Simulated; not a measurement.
## Notes on BiSCl

```yaml
crystal:
  lattice:
    - [7.98173, 0.00209, -0.06370]
    - [0.00253, 9.61926, -0.05018]
    - [-0.03185, -0.02074, 3.93827]
  atoms:
    - { symbol: Bi, position: [0.18087, 0.12827, 0.25538] }
    - { symbol: Bi, position: [0.86974, 0.83518, 0.84734] }
    - { symbol: Bi, position: [0.65653, 0.37246, 0.26139] }
    - { symbol: Bi, position: [0.34201, 0.64313, 0.84704] }
    - { symbol: S, position: [0.81763, 0.01540, 0.32814] }
    - { symbol: S, position: [0.20673, 0.96239, 0.71006] }
    - { symbol: S, position: [0.33814, 0.48054, 0.25122] }
    - { symbol: S, position: [0.76013, 0.52180, 0.72841] }
    - { symbol: Cl, position: [0.46281, 0.80344, 0.30279] }
    - { symbol: Cl, position: [0.53524, 0.15761, 0.67512] }
    - { symbol: Cl, position: [0.99245, 0.68418, 0.27539] }
    - { symbol: Cl, position: [0.01681, 0.33872, 0.76980] }
```

Level: r2SCAN, no spin polarisation; 500 eV; 3×2×5 (shifted by 0.5, 0.5, 0.5 steps) mesh; fermi-dirac occupations (width 0.1 eV); the program, fixed geometry.

Problem. Where is the largest force?

Solution. The largest is on S7: 5.48 eV/Å, components (0.49, -4.50, 3.09). It makes 167° with the line to a nearest neighbour, Bi4 at 2.24 Å, pointing away from it.

Problem. What is the character of the valence top and the conduction bottom?

Solution. Within 0.7 eV of the edges, the states project mainly on S p (64 %) and Cl p (23 %) below the gap and on Bi p (69 %) and S p (12 %) above it.

Problem. What is the formation energy?

Solution. -0.36 eV an atom against the elements' usual phases (free molecules for gases, crystals otherwise, with no correction for O₂ or N₂), so it is bound against them; other compounds may still compete. Relaxing would lower it.

Problem. What does the stress say?

Solution. The pressure is 7.5 GPa (compression positive), so with the atoms held at these fractions the cell would first expand; the forces are large, so a full relaxation may end otherwise. The principal stresses 1.1, 5.7, 15.6 GPa differ, so its shape would change too.

Problem. What is the band gap?

Solution. The gap on the k mesh is 1.13 eV; the mesh may miss the band edges, so the true gap of this level can be smaller.

Origin: a known structure type with other elements, at an estimated volume, so it need not be a known compound. Caveats: an odd or shifted mesh can miss the band edges, so this level's true gap may be smaller; no spin-orbit coupling, which can shift this gap by tenths of an eV; atoms or cell far from equilibrium.

Timing: the run behind this (12 atoms in its input) took 97 s of wall time on one thread of Arm Neoverse V2. The command was `dft run input.yaml --threads 1 --pin off --max-ram 2560MiB --backend cpu --events-out ev --progress --plain --runs-dir out`. The host was shared, so the time is rough. The program was a development build.
